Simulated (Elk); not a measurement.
# A metal with nuclear charge 31.29 (Ga–Ge)

In a virtual crystal each site holds one averaged atom with a fractional nuclear charge, a model of a random alloy or of doping without local disorder.

Elk 11.2.3 (with local patches), all-electron APW+lo, PBE, scalar-relativistic bands, R·Kmax = 7.5, lmax = 8, energies extrapolated to zero smearing, Fermi–Dirac smearing of 0.054 eV, spheres of 2.60 bohr, meshes bcc 16×16×16, fcc 16×16×16, hcp 15×15×8; all structures at 19.00 Å³/atom, hcp at c/a = 1.62. For eight real non-magnetic metals such differences agreed with a second LAPW code within 2 meV/atom on the same meshes, but the meshes themselves leave up to 10 meV/atom. N(EF) comes from the interpolated density of states. The volume was set, not relaxed.

```
structure  E − E(bcc, no spin) (meV/atom)  N(EF), interpolated DOS (states/eV/atom)
      bcc                             0.0                                         ?
      fcc                           -12.7                                      0.44
      hcp                             2.6                                         ?
```

Give the missing entry: row "bcc", column "N(EF), interpolated DOS (states/eV/atom)".

0.43.

What belongs in the row "hcp", column "N(EF), interpolated DOS (states/eV/atom)"?

0.50.

Cost: 3 timed runs behind this took 11 to 25 s of wall time each, on one thread of Arm Neoverse V2. Launch command: `OMP_NUM_THREADS=1 elk`. The hosts were shared, so the times are rough.
